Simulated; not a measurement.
# Tl2S: computed DOS

```
CELL_PARAMETERS angstrom
0.00000 3.68599 3.68599
3.68599 0.00000 3.68599
3.68599 3.68599 0.00000
ATOMIC_POSITIONS crystal
S 0.00000 0.00000 0.00000
Tl 0.25000 0.25000 0.25000
Tl 0.75000 0.75000 0.75000
```

The structure comes from a relaxation in the same program, started in the fluorite type, and has space group Fm-3m. Whether it is a known phase or the ground state wasn't checked.

Spin–orbit coupling is left out, though it moves levels of the heavy atoms by tenths of an eV or more.

Computed with DFT, PBE, all-electron LAPW, scalar-relativistic.

Sampling and basis: a Γ-centred 10×10×10 k mesh, Fermi–Dirac smearing of 0.05 eV, basis error target 1 meV/atom, no spin polarisation.

States per eV and cell, averaged over 0.6 eV, from -12.4 to 6.6 eV, with energies (bin centres) from the Fermi level; empty bins are left out. The partial columns, the largest 3 alone, are projections on Löwdin-orthogonalised atomic shells (those that the program's projection atoms carry: the occupied ones and, for some elements, an empty d or f shell; other empty shells have no column), summed over atoms of an element. Weights on diffuse s and p shells depend on that basis and aren't pure angular character.

| E (eV) | total | Tl 5d | Tl 6p | S 3p |
| --- | --- | --- | --- | --- |
| -12.2 | 3.33 | 0.87 | 0.37 | 0.00 |
| -11.6 | 1.65 | 1.65 | 0.00 | 0.00 |
| -11.0 | 31.68 | 30.66 | 0.18 | 0.07 |
| -6.8 | 0.01 | 0.00 | 0.00 | 0.00 |
| -6.2 | 3.32 | 0.03 | 0.40 | 0.51 |
| -5.6 | 1.25 | 0.01 | 0.15 | 0.16 |
| -5.0 | 1.28 | 0.01 | 0.16 | 0.11 |
| -4.4 | 0.54 | 0.00 | 0.07 | 0.04 |
| -3.8 | 0.21 | 0.00 | 0.02 | 0.01 |
| -3.2 | 0.36 | 0.00 | 0.13 | 0.19 |
| -2.6 | 2.41 | 0.02 | 0.72 | 1.61 |
| -2.0 | 3.36 | 0.03 | 0.64 | 2.38 |
| -1.4 | 1.49 | 0.01 | 0.27 | 0.96 |
| -0.8 | 2.03 | 0.00 | 0.30 | 1.23 |
| -0.2 | 0.40 | 0.00 | 0.09 | 0.22 |
| 0.4 | 0.33 | 0.00 | 0.17 | 0.09 |
| 1.0 | 0.73 | 0.00 | 0.46 | 0.12 |
| 1.6 | 2.61 | 0.01 | 1.91 | 0.48 |
| 2.2 | 2.60 | 0.01 | 2.00 | 0.39 |
| 2.8 | 2.34 | 0.01 | 1.70 | 0.39 |
| 3.4 | 1.63 | 0.00 | 1.20 | 0.26 |
| 4.0 | 1.76 | 0.00 | 1.37 | 0.17 |
| 4.6 | 1.89 | 0.00 | 1.52 | 0.16 |
| 5.2 | 1.65 | 0.00 | 1.35 | 0.10 |
| 5.8 | 2.23 | 0.00 | 1.86 | 0.11 |
| 6.4 | 1.68 | 0.00 | 1.40 | 0.08 |

(1) Where is the centre of the filled Tl 5d states between -14 eV and the top of the filled states?

Answers

(1) -11.12 eV from the Fermi level.

Cost: the run behind this (3 atoms in its input) needed 40 s on one thread of Arm Neoverse V2, with a peak memory of 0.43 GiB. Launch command: `dft run input.yaml --threads 1 --pin off --max-ram 4096MiB --backend cpu --events-out ev --progress --plain --runs-dir out`. The host was shared, so the time is rough. The program was a development build.
